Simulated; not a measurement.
Method: DFT PBE, scalar-relativistic, plane waves, PAW. All cells share a 420 eV cutoff and Γ-centred k meshes spaced at most about 0.3 Å⁻¹ (about 0.25 or finer for metals, 2π included). No spin polarisation.

These are static total energies at zero pressure.

Compare these two cells of ZrTi₃C₄, each relaxed at this level.

1.

```
Zr Ti C
1.0
     3.14948    0.00000    0.00000
     0.00000    3.14948    0.00000
     0.00000    0.00000    8.85671
Zr Ti C
1 3 4
Direct
  0.00000 0.00000 0.50000
  0.00000 0.00000 0.00000
  0.50000 0.50000 0.24071
  0.50000 0.50000 0.75929
  0.00000 0.00000 0.23979
  0.50000 0.50000 0.50000
  0.00000 0.00000 0.76021
  0.50000 0.50000 0.00000
```

2.

```
Zr Ti C
1.0
    -2.22426    2.22426    4.42912
     2.22426   -2.22426    4.42912
     2.22426    2.22426   -4.42912
Zr Ti C
1 3 4
Direct
  0.50000 0.50000 0.00000
  0.00000 0.00000 0.00000
  0.75000 0.25000 0.50000
  0.25000 0.75000 0.50000
  0.24394 0.24394 0.00000
  0.00000 0.50000 0.50000
  0.75606 0.75606 0.00000
  0.50000 0.00000 0.50000
```

Task: Which placement of the atoms is lower in energy, and by how much?

Result: They are level within the accuracy (2 meV/atom apart, with cell 1 the lower in these runs). The two share one framework of sites and differ in which element sits where. Cell 1 has Zr and Ti ordered on rock salt sites, space group P4/mmm (No. 123), 11.0 Å³/atom and no gap on its mesh; cell 2 has Zr and Ti ordered on rock salt sites, space group I4/mmm (No. 139), 11.0 Å³/atom and no gap. Counting C atoms around Ti and Zr (those within 1.25 times the shortest such distance or 1.15 times the sum of covalent radii, 1.27 where that leaves under three), cell 1 and cell 2 both have Zr 6, Ti 6. In cell 1, Zr has 6 C at 2.23–2.30 Å, 4 Zr at 3.15 Å and 8 Ti at 3.20 Å; Ti on a site of symmetry 4/mmm is surrounded by 6 C at 2.12–2.23 Å; C on a site of symmetry 4mm has 5 Ti at 2.12–2.23 Å and 1 Zr at 2.30 Å; 3 more sites not described. In cell 2, Zr is surrounded by 6 C at 2.22–2.27 Å and 12 Ti at 3.14–3.15 Å; Ti on a site of symmetry 4/mmm has 6 C at 2.16–2.22 Å, 8 Ti at 3.14 Å and 4 Zr at 3.15 Å; C on a site of symmetry 4mm is surrounded by 5 Ti at 2.16–2.22 Å and 1 Zr at 2.27 Å; 2 more sites not described. Both come from invented guesses. Shaken at random and relaxed again, cell 2 came back. The lowest form computed isn't among them: it has Zr and Ti ordered on rock salt sites, space group Cmmm (No. 65), 10.9 Å³/atom and lies 11 meV/atom below the best shown. Checks on cell 1: no imaginary mode on a 2×2×1 q mesh.

The k mesh leaves some 4 meV/atom of noise in the energy of each metallic cell. Cells without such a test can be saddle points.
